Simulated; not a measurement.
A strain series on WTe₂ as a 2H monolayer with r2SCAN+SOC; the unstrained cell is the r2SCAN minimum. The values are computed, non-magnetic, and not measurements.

Input of the unstrained run:
```yaml
crystal:
  lattice:
    - [3.5603742767, 0.0, 0.0]
    - [-1.7801871384, 3.0833745706, 0.0]
    - [0.0, 0.0, 31.6987057624]
  atoms:
    - { symbol: W, position: [0.3333333333, 0.6666666667, 0.2839232639] }
    - { symbol: Te, position: [0.6666666667, 0.3333333333, 0.3404754408] }
    - { symbol: Te, position: [0.6666666667, 0.3333333333, 0.227371087] }
  periodic: [true, true, false]
kpoints:
  mp_grid: { grid: [12, 12, 1] }
  band_path:
    path: [[0.0, 0.0, 0.0], [0.5, 0.0, 0.0], [0.3333333333, 0.3333333333, 0.0]]
    npoints: 1
hamiltonian:
  xc: r2scan
scf:
  occupations: { method: fermi_dirac, width: 0.02 }
  n_extra_bands: 8
magnetization:
  noncollinear: true
  spin_orbit: true
output:
  forces: true
  stress: true
  eigenvalues: true
```

Its main results, and the levels near the gap at the points of the path (eV from the Fermi energy, bands numbered from 0, names kept under strain):
```
Crystal: 3 atoms, lattice volume = 347.987 Å³
Basis set: ecut = 500 eV, 8911 PW (Γ)
Symmetry: 12 space group operations + 12 with time reversal
Magnetic group: BNS 187.210 (UNI 1440)
k-points: 19 of 144 (time reversal used)
Free energy (F): -24340.091663 eV
Fermi energy:    -4.162503 eV
--- Forces (eV/Å), atoms counted from 1 ---
  atom   1  W       0.00000      0.00000      0.00000
  atom   2  Te      0.00000      0.00000      0.01143
  atom   3  Te      0.00000      0.00000    -0.01143
--- 2D stress c σ (N/m, compression-positive) ---
        0.051158       0.000000       0.000000
        0.000000       0.051158       0.000000
        0.000000       0.000000       0.000000
  P = ½ c Tr σ = 0.0512 N/m
```
```tsv
point	band_40	band_41	band_42	band_43	band_44	band_45	band_46	band_47	band_48	band_49	band_50	band_51
Γ	-2.076	-2.076	-1.495	-1.495	-1.025	-1.025	2.142	2.142	2.589	2.589	2.782	2.782
M	-2.673	-2.673	-1.749	-1.749	-1.294	-1.294	1.035	1.035	1.563	1.563	2.574	2.574
K	-4.059	-3.823	-2.757	-2.677	-0.905	-0.394	0.396	0.441	1.639	1.655	2.140	2.568
```

In-plane biaxial -4.0 %. The input changes in these blocks:
```yaml
crystal:
  lattice:
    - [3.4179593057, 0.0, 0.0]
    - [-1.7089796528, 2.9600395878, 0.0]
    - [0.0, 0.0, 31.6987057624]
  atoms:
    - { symbol: W, position: [0.3333333333, 0.6666666667, 0.2839232639] }
    - { symbol: Te, position: [0.6666666667, 0.3333333333, 0.3422738145] }
    - { symbol: Te, position: [0.6666666667, 0.3333333333, 0.2255727133] }
  periodic: [true, true, false]
kpoints:
  mp_grid: { grid: [12, 12, 1] }
  band_path:
    path:
      - [0.0, 0.0, 0.0]
      - [0.5, 0.0, 0.0]
      - [0.3333333333, 0.3333333333, 0.0]
      - [0.1875, 0.1875, 0.0]
    npoints: 1
```

```
Crystal: 3 atoms, lattice volume = 320.705 Å³
Basis set: ecut = 500 eV, 8203 PW (Γ)
Symmetry: 12 space group operations + 12 with time reversal
Magnetic group: BNS 187.210 (UNI 1440)
k-points: 19 of 144 (time reversal used)
Free energy (F): -24339.959314 eV
Fermi energy:    -3.951344 eV
--- Forces (eV/Å), atoms counted from 1 ---
  atom   1  W       0.00000      0.00000      0.00000
  atom   2  Te      0.00000      0.00000      0.01897
  atom   3  Te      0.00000      0.00000    -0.01897
--- 2D stress c σ (N/m, compression-positive) ---
        5.250440       0.000000       0.000000
        0.000000       5.250440       0.000000
        0.000000       0.000000       0.000000
  P = ½ c Tr σ = 5.2504 N/m
```
```tsv
point	band_40	band_41	band_42	band_43	band_44	band_45	band_46	band_47	band_48	band_49	band_50	band_51
Γ	-2.015	-2.015	-1.329	-1.329	-1.221	-1.221	2.525	2.525	2.898	2.898	3.236	3.236
M	-3.050	-3.050	-1.935	-1.935	-0.998	-0.998	1.410	1.410	1.639	1.639	2.809	2.809
K	-4.185	-4.140	-3.082	-3.000	-0.963	-0.504	0.743	0.880	1.283	1.381	2.320	2.774
(0.188,0.188,0)	-3.095	-2.768	-2.378	-2.024	-1.369	-1.027	0.467	0.639	1.609	1.619	1.705	1.880
```

r2SCAN+SOC: the gap goes from 0.791 to 0.971 eV (+0.180 eV); it turns from direct (K) to indirect (K → Γ–K (0.56)).

Another run changes these blocks:
```yaml
crystal:
  lattice:
    - [3.4535630484, 0.0, 0.0]
    - [-1.7267815242, 2.9908733335, 0.0]
    - [0.0, 0.0, 31.6987057624]
  atoms:
    - { symbol: W, position: [0.3333333333, 0.6666666667, 0.2839232639] }
    - { symbol: Te, position: [0.6666666667, 0.3333333333, 0.3418172872] }
    - { symbol: Te, position: [0.6666666667, 0.3333333333, 0.2260292406] }
  periodic: [true, true, false]
kpoints:
  mp_grid: { grid: [12, 12, 1] }
  band_path:
    path:
      - [0.0, 0.0, 0.0]
      - [0.5, 0.0, 0.0]
      - [0.3333333333, 0.3333333333, 0.0]
      - [0.1875, 0.1875, 0.0]
    npoints: 1
```

```
Crystal: 3 atoms, lattice volume = 327.421 Å³
Basis set: ecut = 500 eV, 8335 PW (Γ)
Symmetry: 12 space group operations + 12 with time reversal
Magnetic group: BNS 187.210 (UNI 1440)
k-points: 19 of 144 (time reversal used)
Free energy (F): -24340.018406 eV
Fermi energy:    -3.960097 eV
--- Forces (eV/Å), atoms counted from 1 ---
  atom   1  W       0.00000      0.00000      0.00000
  atom   2  Te      0.00000      0.00000      0.01225
  atom   3  Te      0.00000      0.00000    -0.01225
--- 2D stress c σ (N/m, compression-positive) ---
        3.779051       0.000000       0.000000
        0.000000       3.779051       0.000000
        0.000000       0.000000       0.000000
  P = ½ c Tr σ = 3.7791 N/m
```
```tsv
point	band_40	band_41	band_42	band_43	band_44	band_45	band_46	band_47	band_48	band_49	band_50	band_51
Γ	-2.047	-2.047	-1.343	-1.343	-1.327	-1.327	2.372	2.372	2.764	2.764	3.063	3.063
M	-3.002	-3.002	-1.931	-1.931	-1.125	-1.125	1.275	1.275	1.607	1.607	2.665	2.665
K	-4.189	-4.177	-3.048	-2.966	-0.988	-0.512	0.624	0.718	1.338	1.390	2.232	2.684
(0.188,0.188,0)	-3.119	-2.791	-2.375	-2.029	-1.431	-1.096	0.483	0.660	1.506	1.510	1.657	1.833
```

Q: Which strain is this, and what did it do?

A: In-plane biaxial -3.0 %, atoms relaxed again. r2SCAN+SOC: the gap goes from 0.791 to 0.995 eV (+0.204 eV); it turns from direct (K) to indirect (K → Γ–K (0.56)).

Another run changes these blocks:
```yaml
crystal:
  lattice:
    - [3.4891667912, 0.0, 0.0]
    - [-1.7445833956, 3.0217070792, 0.0]
    - [0.0, 0.0, 31.6987057624]
  atoms:
    - { symbol: W, position: [0.3333333333, 0.6666666667, 0.2839232639] }
    - { symbol: Te, position: [0.6666666667, 0.3333333333, 0.3413457244] }
    - { symbol: Te, position: [0.6666666667, 0.3333333333, 0.2265008034] }
  periodic: [true, true, false]
```

```
Crystal: 3 atoms, lattice volume = 334.207 Å³
Basis set: ecut = 500 eV, 8491 PW (Γ)
Symmetry: 12 space group operations + 12 with time reversal
Magnetic group: BNS 187.210 (UNI 1440)
k-points: 19 of 144 (time reversal used)
Free energy (F): -24340.059452 eV
Fermi energy:    -3.990112 eV
--- Forces (eV/Å), atoms counted from 1 ---
  atom   1  W       0.00000      0.00000      0.00000
  atom   2  Te      0.00000      0.00000      0.01793
  atom   3  Te      0.00000      0.00000    -0.01793
--- 2D stress c σ (N/m, compression-positive) ---
        2.451517       0.000000       0.000000
        0.000000       2.451517       0.000000
        0.000000       0.000000       0.000000
  P = ½ c Tr σ = 2.4515 N/m
```
```tsv
point	band_40	band_41	band_42	band_43	band_44	band_45	band_46	band_47	band_48	band_49	band_50	band_51
Γ	-2.085	-2.085	-1.441	-1.441	-1.277	-1.277	2.249	2.249	2.661	2.661	2.923	2.923
M	-2.930	-2.930	-1.907	-1.907	-1.228	-1.228	1.153	1.153	1.583	1.583	2.560	2.560
K	-4.192	-4.102	-2.990	-2.909	-0.995	-0.506	0.511	0.579	1.410	1.437	2.164	2.612
```

Q: Which strain is this, and what did it do?

A: In-plane biaxial -2.0 %, atoms relaxed again. r2SCAN+SOC: the gap goes from 0.791 to 1.017 eV (+0.226 eV).

Another run changes these blocks:
```yaml
crystal:
  lattice:
    - [3.524770534, 0.0, 0.0]
    - [-1.762385267, 3.0525408249, 0.0]
    - [0.0, 0.0, 31.6987057624]
  atoms:
    - { symbol: W, position: [0.3333333333, 0.6666666667, 0.2839232639] }
    - { symbol: Te, position: [0.6666666667, 0.3333333333, 0.340902239] }
    - { symbol: Te, position: [0.6666666667, 0.3333333333, 0.2269442888] }
  periodic: [true, true, false]
output:
  forces: true
  stress: true
  eigenvalues: true
  write_density: true
  write_potential: true
  elf: true
  volumetric_format: npy
```

```
Crystal: 3 atoms, lattice volume = 341.062 Å³
Basis set: ecut = 500 eV, 8587 PW (Γ)
Symmetry: 12 space group operations + 12 with time reversal
Magnetic group: BNS 187.210 (UNI 1440)
k-points: 19 of 144 (time reversal used)
Free energy (F): -24340.083555 eV
Fermi energy:    -4.074641 eV
--- Forces (eV/Å), atoms counted from 1 ---
  atom   1  W       0.00000      0.00000      0.00000
  atom   2  Te      0.00000      0.00000      0.01564
  atom   3  Te      0.00000      0.00000    -0.01564
--- 2D stress c σ (N/m, compression-positive) ---
        1.208414       0.000000       0.000000
        0.000000       1.208414       0.000000
        0.000000       0.000000       0.000000
  P = ½ c Tr σ = 1.2084 N/m
```
```tsv
point	band_40	band_41	band_42	band_43	band_44	band_45	band_46	band_47	band_48	band_49	band_50	band_51
Γ	-2.080	-2.080	-1.473	-1.473	-1.156	-1.156	2.190	2.190	2.620	2.620	2.846	2.846
M	-2.803	-2.803	-1.829	-1.829	-1.267	-1.267	1.089	1.089	1.586	1.586	2.547	2.547
K	-4.138	-3.963	-2.876	-2.795	-0.951	-0.450	0.451	0.504	1.528	1.544	2.149	2.590
```

Q: Which strain is this, and what did it do?

A: In-plane biaxial -1.0 %, atoms relaxed again. r2SCAN+SOC: the gap goes from 0.791 to 0.900 eV (+0.109 eV).

For some runs the program warns that the potential is rough where the density is thin, which bears on empty states near the vacuum.

Time and hardware: 5 timed runs behind this (inputs of 3 atoms) needed 6.4 to 7.5 s of wall time each (median 7.2 s), on one NVIDIA H100 GPU, with 2 threads of AMD EPYC 7R13 (Zen 3). The hosts were shared with other jobs. The program was a development build.
